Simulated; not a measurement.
Run, LaCuSeO

The input, for the program (plane waves, PAW):

```yaml
crystal:
  lattice:
    - [3.915448, 0.032413, 0.058027]
    - [0.032413, 4.059426, 0.021599]
    - [0.125518, 0.046721, 9.18479]
  atoms:
    - { symbol: Cu, position: [0.269456, 0.694288, 0.504672] }
    - { symbol: Cu, position: [0.776195, 0.229392, 0.496741] }
    - { symbol: La, position: [0.27593, 0.175732, 0.135958] }
    - { symbol: La, position: [0.728922, 0.774117, 0.855645] }
    - { symbol: Se, position: [0.29643, 0.279788, 0.649665] }
    - { symbol: Se, position: [0.750023, 0.719584, 0.312937] }
    - { symbol: O, position: [0.209411, 0.783282, 0.971753] }
    - { symbol: O, position: [0.748352, 0.316162, 0.9991] }
kpoints:
  mp_grid: { grid: [5, 5, 2], shift: [0.5, 0.5, 0.0] }
magnetization:
  spin_polarized: true
scf:
  occupations: { method: fermi_dirac }
  lower_state_search: "off"
  max_iter: 200
hamiltonian:
  pseudopotentials: { kind: paw }
  xc: r2scan
  hubbard:
    projectors: all-electron-ortho-atomic
    sites: [{ species: Cu, l: d, u_eff: 6.32 }]
total_charge: 1
basis:
  ecutwfc: 500
  fft_grid_basis: typed
output:
  forces: true
  stress: true
  eigenvalues: true
  bader: true
  populations: true
  elf: true
  write_potential: true
  volumetric_format: npy
  dos:
    e_range: [-12, 8]
    de: 0.05
    projected: { site_lists: { Cu: [Cu], La: [La], O: [O], Se: [Se] } }
checkpoint:
  read: saved_state
```

The run starts from an earlier solution of this cell. The state carries no moments; the state need not be the lowest.

Parts of the output:

```
Cu: projections on atomic orbitals take those of the free atom [Ne] 3s2 3p6 3d10 4s1, of charge +0.00 (hamiltonian.pseudopotentials.projection_atoms); the dataset's partial waves leave at most 2.0e-6 of an orbital's norm unspanned inside its sphere
La: projections on atomic orbitals take those of the free atom [Kr 4d10] 4f0 5s2 5p6 5d1 6s2, of charge +0.00 (hamiltonian.pseudopotentials.projection_atoms); the dataset's partial waves leave at most 1.9e-5 of an orbital's norm unspanned inside its sphere
Se: projections on atomic orbitals take those of the free atom [Ar] 3d10 4s2 4p4, of charge +0.00 (hamiltonian.pseudopotentials.projection_atoms); the dataset's partial waves leave at most 2.3e-6 of an orbital's norm unspanned inside its sphere
O: projections on atomic orbitals take those of the free atom [He] 2s2 2p4, of charge +0.00 (hamiltonian.pseudopotentials.projection_atoms); the dataset's partial waves leave at most 1.9e-8 of an orbital's norm unspanned inside its sphere
Pseudopotentials: kind: paw
Pseudopotential: Cu, paw, valence charge 19, recommended cutoff 500 eV (meta_gga), Cu.paw
Pseudopotential: La, paw, valence charge 11, recommended cutoff 500 eV (meta_gga), La.paw
Pseudopotential: Se, paw, valence charge 16, recommended cutoff 500 eV (meta_gga), Se.paw
Pseudopotential: O, paw, valence charge 6, recommended cutoff 500 eV (meta_gga), O.paw
Functional definition: r2SCAN
  exchange = r2scan_x(k0 = k0, k1 = k1, a1 = a1)
  correlation = r2scan_c
Crystal: 8 atoms, lattice volume = 145.944 Å³
Basis set: ecut = 500 eV, 3715 PW (Γ), exchange–correlation on 120×120×288 points (64 copies of the dense FFT grid, shifted against one another)
Bands: 62, of which v1, the nominal top of the filled ones, is band 52 counted from 1 (51 counted from 0)
Symmetry: 1 space group operations
Space group: P1 (ITA 1), of the structure as read, at distance tolerance 5.3e-5 Å
k-points: 26 of 50 (time reversal used)
Initial density: read from a saved state, or passed on in memory by an earlier SCF of this step, an earlier step, the calling program or the single point that the run made first
Functional: x = r2scan, c = r2scan; τ floored in thin density (d = 2e-4 eV/Å³)
SCF iter   1: F=-37906.2457 eV  Δρ=1.53e-3  dr2=3.64e-3  dr2_τ=8.22e-4  dr2_m=0.00e0  M=0.000 μB ∫|m|=0.000 μB
SCF iter   2: F=-37906.2474 eV  Δρ=1.09e-3  dr2=2.12e-3  dr2_τ=1.41e-4  dr2_m=0.00e0  M=0.000 μB ∫|m|=0.000 μB
SCF iter   3: F=-37906.2480 eV  Δρ=2.66e-4  dr2=9.54e-4  dr2_τ=1.33e-5  dr2_m=0.00e0  M=0.000 μB ∫|m|=0.000 μB
SCF iter   4: F=-37906.2487 eV  Δρ=1.79e-4  dr2=2.37e-4  dr2_τ=2.79e-6  dr2_m=0.00e0  M=0.000 μB ∫|m|=0.000 μB
SCF iter   5: F=-37906.2487 eV  Δρ=1.24e-4  dr2=1.65e-4  dr2_τ=1.16e-6  dr2_m=0.00e0  M=0.000 μB ∫|m|=0.000 μB
SCF iter   6: F=-37906.2488 eV  Δρ=3.76e-5  dr2=2.05e-5  dr2_τ=2.31e-7  dr2_m=0.00e0  M=0.000 μB ∫|m|=0.000 μB
SCF iter   7: F=-37906.2488 eV  Δρ=2.36e-5  dr2=4.97e-6  dr2_τ=2.19e-8  dr2_m=0.00e0  M=0.000 μB ∫|m|=0.000 μB
SCF iter   8: F=-37906.2488 eV  Δρ=4.08e-5  dr2=6.55e-6  dr2_τ=1.22e-8  dr2_m=0.00e0  M=0.000 μB ∫|m|=0.000 μB
SCF iter   9: F=-37906.2488 eV  Δρ=8.98e-6  dr2=5.99e-7  dr2_τ=3.04e-9  dr2_m=0.00e0  M=0.000 μB ∫|m|=0.000 μB
SCF iter  10: F=-37906.2488 eV  Δρ=2.97e-6  dr2=8.44e-8  dr2_τ=8.81e-10  dr2_m=0.00e0  M=0.000 μB ∫|m|=0.000 μB
Magnetization: 0.0000 μB (51.5000 up, 51.5000 down)
Absolute magnetization: 0.0000 μB (∫|ρ↑−ρ↓|)
Spin contamination: 0.0000 ħ² per cell (⟨S²⟩ above its minimum at these occupations)
Per-site moments (μB) at R_I (Å): [(0.0, 0.8820), (0.0, 0.9575), (0.0, 0.9194), (0.0, 0.9035), (0.0, 0.8820), (0.0, 1.0490), (0.0, 0.9035), (0.0, 0.9359)]
Free energy (F): -37906.2488 eV
Harris-Foulkes:  -37906.2488 eV  (|F-HF|=6.74e-8)
Internal energy: -37906.1202 eV  (E = F + TS)
E sigma→0 (E₀):  -37906.1845 eV
Entropy (-TS):   -0.1287 eV (-16.081 meV/atom)
Fermi energy:    10.2962 eV
--- Forces (eV/Å), atoms counted from 1 ---
  atom   1  Cu    -0.1591     1.9878    -1.7025
  atom   2  Cu     0.4882    -0.1529    -0.6815
  atom   3  La    -1.0549     2.0558    -0.7494
  atom   4  La     0.2816     0.0560    -0.6385
  atom   5  Se    -0.8790    -2.0221     1.2255
  atom   6  Se     0.4089    -0.0458     1.3394
  atom   7  O      1.1977    -0.0609     0.9378
  atom   8  O     -0.2833    -1.8180     0.2692
--- Stress (GPa, compression-positive) ---
       11.2562      -1.1070      -2.7101
       -1.1070       8.9805      -1.8487
       -2.7101      -1.8487       7.8498
  P = ⅓ Tr σ = 9.3621 GPa (93.621 kbar)
--- Bader charges: 8 sites ---
  site symbol  charge [e]  shift [e]    m [muB]
     0     Cu      0.3755     0.0000     0.0000
     1     Cu      0.3989     0.0023     0.0000
     2     La      2.0709     0.0001     0.0000
     3     La      2.0924     0.0004     0.0000
     4     Se     -0.6197     0.0004     0.0000
     5     Se     -0.7853     0.0027     0.0000
     6      O     -1.2614     0.0005     0.0000
     7      O     -1.2712     0.0000     0.0000
```

Origin: a strained cell with displaced atoms, so it need not be a known compound. Caveats: the input typed no starting moments; an odd electron count with no moments left, so an order that this cell can't hold may lie lower; the k mesh is coarse if the cell is a metal; atoms or cell far from equilibrium; charged cell with a uniform background.

Timing: the run behind this (8 atoms in its input) took 3.1 min (wall time) on one thread (processor not recorded). The program was a development build.
